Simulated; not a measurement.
A crystal relaxed with r2SCAN has space group Pmm2 (No. 25) and a = 3.424 Å, b = 7.152 Å, c = 5.410 Å.

```tsv
atom	site	x	y	z
Zr	2g	0.0000	0.7581	0.9854
Zr	1c	0.5000	0.0000	0.4703
Xx	2h	0.5000	0.7142	0.6616
Xx	2h	0.5000	0.7643	0.1793
Xx	1a	0.0000	0.0000	0.2772
Xx	1a	0.0000	0.0000	0.7608
Si	1d	0.5000	0.5000	0.5281
Xx	1b	0.0000	0.5000	0.4109
Xx	1b	0.0000	0.5000	0.8999
```

The r2SCAN gap is indirect, 3.47 eV (Y to Γ), below the direct gap of 3.48 eV at Γ. Least and direct gap differ so little that the kind isn't settled. HSE06 gives an indirect gap of 4.46 eV, from Y to Γ; the least direct gap is 4.47 eV at Γ. Least and direct gap differ so little that the kind isn't settled. Meshes: r2SCAN 8×4×6, HSE06 4×2×4. r2SCAN's ε∞ is 4.9, 4.8 and 4.3 along x, y and z.

Question: Which element is Xx?
A. Se
B. Te
C. O
D. S

Answer: C. Xx is O: Zr3SiO8 on the sites of tetragonal HfO2 (relaxed group Pmm2) (it has left that coordination). Zr is surrounded by 7 O at 1.90–2.47 Å; Zr is surrounded by 8 O at 2.01–2.32 Å; O is surrounded by 1 Si at 1.69 Å and 3 Zr at 2.29–2.47 Å; O is surrounded by 3 Zr at 2.01–2.31 Å; O is surrounded by 4 Zr at 2.01–2.34 Å; O is surrounded by 4 Zr at 2.11–2.32 Å; Si is surrounded by 4 O at 1.69–1.83 Å; O is surrounded by 2 Si at 1.83 Å (further sites aren't listed).

Simulation only: spin-unpolarised, and no claim that this is the phase found in nature.

The meshes of the hybrids are coarse, so their gaps aren't converged to the digits shown.

For a response run the program warns that the ground state's bands aren't all converged, so ε∞ carries an extra error.

Cost: 7 timed runs behind this (inputs of 12 atoms) needed 11 to 68 s of wall time each (median 51 s), on one NVIDIA H100 GPU, with 2 threads of AMD EPYC 7R13 (Zen 3). Among them: r2SCAN single point, 12 s; r2SCAN relaxation, 39 s; HSE06 single point, 63 s. Each time covers all that its run computed. The hosts were shared, so the times are rough. The program was a development build.
